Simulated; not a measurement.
Stackings of close-packed layers of RbH (capitals for Rb, lower case for the other element), each relaxed to a stress under 0.05 GPa; energies count from the stacking AcBaCb (Fm-3m).

Computed with DFT PBE, scalar-relativistic, plane waves, PAW.

Cutoff 420 eV, Gaussian smearing of 0.02 eV, energies at zero smearing, symmetry of each start kept, no spin polarisation.

```json
{"start": "AbAc", "atoms": "4", "k mesh": "6×6×6", "excess energy (meV/atom)": "33.8", "spacing of like layers (Å)": "3.690", "a (Å)": "4.164", "gap on the mesh (eV)": "2.94"}
{"start": "AcBc", "atoms": "4", "k mesh": "6×6×6", "excess energy (meV/atom)": "19.5", "spacing of like layers (Å)": "3.621", "a (Å)": "4.168", "gap on the mesh (eV)": "2.78"}
{"start": "AcBcAbCb", "atoms": "8", "k mesh": "6×6×3", "excess energy (meV/atom)": "10.7", "spacing of like layers (Å)": "3.570", "a (Å)": "4.217", "gap on the mesh (eV)": "2.84"}
{"start": "AcBaCbAbCaBc", "atoms": "12", "k mesh": "6×6×2", "excess energy (meV/atom)": "7.4", "spacing of like layers (Å)": "3.544", "a (Å)": "4.238", "gap on the mesh (eV)": "2.86"}
{"start": "AcBaCaBcAcBcAbCb", "atoms": "16", "k mesh": "6×6×2", "excess energy (meV/atom)": "10.7", "spacing of like layers (Å)": "3.569", "a (Å)": "4.218", "gap on the mesh (eV)": "2.84"}
{"start": "AcBaCbAbCbAbCaBc", "atoms": "16", "k mesh": "6×6×2", "excess energy (meV/atom)": "10.6", "spacing of like layers (Å)": "3.569", "a (Å)": "4.219", "gap on the mesh (eV)": "2.84"}
```

An odd mesh misses points on the zone edge, so a gap read on it can be too wide.

Cost: 6 runs of about 2.7 core-minutes in all, on Intel Xeon 6975P-C (Granite Rapids) (shared hosts).